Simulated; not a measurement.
Computed with an electronic-structure code, DFT PBE, scalar-relativistic, plane waves, PAW. Settings: cutoff 420 eV, Γ-centred meshes spaced at most about 0.3 Å⁻¹, and about 0.25 Å⁻¹ or finer for metals (2π included), Gaussian smearing. No spin polarisation.

Temperature and zero-point effects are left out.

Two forms of Y3Zr2F were relaxed alike.

1.

```yaml
crystal:
  lattice:
    - [-2.90454, 2.90454, 5.55385]
    - [2.90454, -2.90454, 5.55385]
    - [2.90454, 2.90454, -5.55385]
  atoms:
    - { symbol: Y, position: [0.68720, 0.68720, 0.00000] }
    - { symbol: Y, position: [0.31280, 0.31280, 0.00000] }
    - { symbol: Y, position: [0.00000, 0.00000, 0.00000] }
    - { symbol: Zr, position: [0.75000, 0.25000, 0.50000] }
    - { symbol: Zr, position: [0.25000, 0.75000, 0.50000] }
    - { symbol: F, position: [0.50000, 0.50000, 0.00000] }
```

2.

```yaml
crystal:
  lattice:
    - [6.51143, 0.00000, 0.00000]
    - [-3.25571, 5.63906, 0.00000]
    - [0.00000, 0.00000, 6.78743]
  atoms:
    - { symbol: Y, position: [0.50000, 0.00000, 0.00000] }
    - { symbol: Y, position: [0.00000, 0.50000, 0.00000] }
    - { symbol: Y, position: [0.50000, 0.50000, 0.00000] }
    - { symbol: Zr, position: [0.00000, 0.00000, 0.19156] }
    - { symbol: Zr, position: [0.00000, 0.00000, 0.80844] }
    - { symbol: F, position: [0.00000, 0.00000, 0.50000] }
```

Problem. Which would you expect to be lower, and how large is the difference?

Solution. Cell 1 is lower, by 76 meV/atom. Cell 1 has space group I4/mmm (No. 139), 31.2 Å³/atom and no gap on its mesh; cell 2 has space group P6/mmm (No. 191), 41.5 Å³/atom and no gap. Counting Y or Zr atoms around F (for each partner element, those within 1.25 times its shortest distance or 1.15 times the sum of covalent radii, where it is the nearest in units of that sum or under 1.3), cell 1 and cell 2 both have F 2. The denser one is the lower, and pressure would at first widen the difference. Even the lower one lies +0.05 eV/atom against the reference forms of the elements (uncorrected), a margin that errors in the energy of the gaseous reference can exceed. Both come from invented guesses. The lowest form computed isn't among them: it has space group R-3m (No. 166), 24.8 Å³/atom and lies 0.52 eV/atom below the best shown.

Cells relaxed within their symmetry can be saddle points. Some types were kept out of the candidates beforehand, so the set may lack a known form.
